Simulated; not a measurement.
## Ag₂F: stable or not

The cell was found from a structure generator's guess, not taken from experiment.

The calculation used DFT PBE, scalar-relativistic, plane waves, PAW. Cutoff 420 eV, Γ-centred 16×16×8 mesh (3-atom cell), Gaussian smearing of 0.10 eV, no spin polarisation.

```
CELL_PARAMETERS angstrom
2.98300 0.00000 0.00000
0.00000 2.98300 0.00000
0.00000 0.00000 5.63588
ATOMIC_POSITIONS crystal
Ag 0.50000 0.00000 0.67439
Ag 0.00000 0.50000 0.32561
F 0.00000 0.00000 0.00000
```

The zero of energy is the elements' standard structures at the same level (F₂ as a molecule); no fitted shifts are applied.

Task: These tests were run: energy against the elements; phonons at Γ. What do they show?

Result:

| test | result |
| --- | --- |
| energy against the elements | −0.66 eV/atom |
| phonons at Γ | lowest optical mode 67 cm⁻¹ |

It fails none of these tests. Whether a mixture of other phases lies lower isn't tested here. Phonons away from Γ weren't computed.

An odd number of electrons in the primitive cell allows no gap without spin; a larger cell or a magnetic state could open one. The run for the phonons used a 16×16×8 k mesh and Fermi–Dirac smearing of 0.15 eV.

Wall times, where recorded: PBE single point (3 atoms), 3 s; PBE cell relaxation (2 runs, 3 atoms), 82 to 88 s each; PBE phonon run, 3.7 min. They ran on one thread of Intel Xeon Platinum 8375C (Ice Lake). This isn't a like-for-like benchmark. The hosts were shared with other jobs. The program was a development build.
